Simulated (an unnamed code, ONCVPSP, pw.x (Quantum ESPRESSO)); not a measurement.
# From atom to crystal: ONCV potential for Si (Z = 14)

ONCVPSP 4.0.1.1 (patched build) input, shortened (lines: element, Z, core and valence counts, functional; n l f; lmax; l rc ep ncon nbas qcut; lloc lpopt rc5 dvloc0; l nproj debl; icmod fcfact rcfact), PBE, scalar-relativistic:

```
  Si 14.00    3    2        4      upf
    1    0    2.00
    2    0    2.00
    2    1    6.00
    3    0    2.00
    3    1    2.00
    2
    0    2.22    0.00    4    7    3.30
    1    2.16    0.00    4    8    4.90
    2    2.02    0.43    4    8    7.00
    4    5    1.90    4.00
    0    2    2.10
    1    2    0.30
    2    2    3.90
    3    3.00    1.40
```

Atomic tests: cutoffs needed: 5.9 Ha and 21 Ha (the cutoffs (Ha) at which the residual kinetic energy of the hardest occupied pseudo-wave falls to 1 and 0.1 mHa per electron) The cutoffs count occupied waves only; projector 2 of the d channel, the hardest unoccupied one, needs 22 Ha at the loose tolerance.; ghost test: no bound ghost flagged; no localised positive-energy state flagged; largest excitation error: +11 meV (all-electron minus pseudo) for 3s2 3p0, out of 4 test configurations.

Crystal test: fcc Si in pw.x 7.5, no spin, 15³ k-points, Fermi–Dirac smearing 0.01 Ry, cutoffs 50/200 Ry. The reference is all-electron LAPW (unnamed code) with the same functional, mesh and smearing; V0 and B0 come from Birch–Murnaghan fits to the pressures at five volumes. Errors are pseudo minus all-electron; Δ is the rms difference of the E(V) curves that follow from these fits, minima aligned, over ±6 % about the mean V0. Mesh and smearing are coarse, so the numbers serve the comparison and aren't converged zero-temperature values; the lattice is a test structure that the element need not adopt.

```tsv
V (Å³/atom)	P all-electron (GPa)	P pseudo (GPa)
13.704	5.12	6.17
14.064	2.56	3.51
14.425	0.32	1.19
14.786	-1.65	-0.86
15.146	-3.38	-2.67
```

All-electron: a0 = 3.869 Å (V0 = 14.48 Å³/atom), B0 = 82.7 GPa.

Pseudopotential: mean pressure error (GPa): +0.87; a0 (Å): 3.882; a0 error (%): +0.34; B0 error (%): -0.4; Δ (meV/atom): 2.7.

Question: At the middle volume, how do free energy and pressure move when the wave cutoff is lowered (ecutrho kept at four times it)?

Answer:

```tsv
cutoff (Ry)	shift of F (meV/atom)	shift of P (GPa)
22	+26.5	-0.36
30	+15.1	-0.04
40	+6.8	-0.26
```

Input at the middle volume:

```
&control
  calculation='scf', prefix='x', pseudo_dir='./', outdir='./tmp', tstress=.true., disk_io='none'
/
&system
  ibrav=0, nat=1, ntyp=1, ecutwfc=50, ecutrho=200, nbnd=9,
  occupations='smearing', smearing='fd', degauss=0.01
/
&electrons
  conv_thr=1e-09, mixing_beta=0.4, electron_maxstep=70
/
ATOMIC_SPECIES
Si 1.0 Si.UPF
CELL_PARAMETERS angstrom
  0.00000000 1.93209559 1.93209559
  1.93209559 0.00000000 1.93209559
  1.93209559 1.93209559 0.00000000
ATOMIC_POSITIONS crystal
Si 0.0000 0.0000 0.0000
K_POINTS automatic
15 15 15 0 0 0
```

```bash
pw.x < Si.scf.in > Si.scf.out
```

Lines of the output:

```
Message from routine setup:
     using ibrav=0 with symmetry is DISCOURAGED, use correct ibrav instead
     lattice parameter (alat)  =       5.1635  a.u.
     unit-cell volume          =      97.3447 (a.u.)^3
     number of electrons       =         4.00
     number of Kohn-Sham states=            9
     kinetic-energy cutoff     =      50.0000  Ry
     charge density cutoff     =     200.0000  Ry
     scf convergence threshold =      1.0E-09
     Exchange-correlation= PBE
     number of k points=   120  Fermi-Dirac smearing, width (Ry)=  0.0100
     iteration #  1     ecut=    50.00 Ry     beta= 0.40
     total energy              =      -8.32983504 Ry
     estimated scf accuracy    <       0.00439096 Ry
     iteration #  2     ecut=    50.00 Ry     beta= 0.40
     total energy              =      -8.32932957 Ry
     estimated scf accuracy    <       0.00131398 Ry
     iteration #  3     ecut=    50.00 Ry     beta= 0.40
     total energy              =      -8.32940313 Ry
     estimated scf accuracy    <       0.00000433 Ry
     iteration #  4     ecut=    50.00 Ry     beta= 0.40
     total energy              =      -8.32940577 Ry
     estimated scf accuracy    <       0.00000002 Ry
     iteration #  5     ecut=    50.00 Ry     beta= 0.40
     total energy              =      -8.32940580 Ry
     estimated scf accuracy    <          6.2E-09 Ry
     iteration #  6     ecut=    50.00 Ry     beta= 0.40
     the Fermi energy is    10.7711 ev
!    total energy              =      -8.32940580 Ry
     estimated scf accuracy    <          4.7E-11 Ry
     smearing contrib. (-TS)   =      -0.00200760 Ry
     The total energy is F=E-TS. E is the sum of the following terms:
     one-electron contribution =       4.71679899 Ry
     hartree contribution      =       0.02984744 Ry
     xc contribution           =      -3.02814606 Ry
     ewald contribution        =     -10.04589857 Ry
     convergence has been achieved in   6 iterations
          total   stress  (Ry/bohr**3)                   (kbar)     P=       11.87
     Message from routine punch:
     Nothing written, as per user request (disk_io='none')
```

The run at the middle volume (120 k-points, 6 iterations) took about 12 s on one core of a shared host (Neoverse-N1, 64 threads, 124 GiB, load 50).
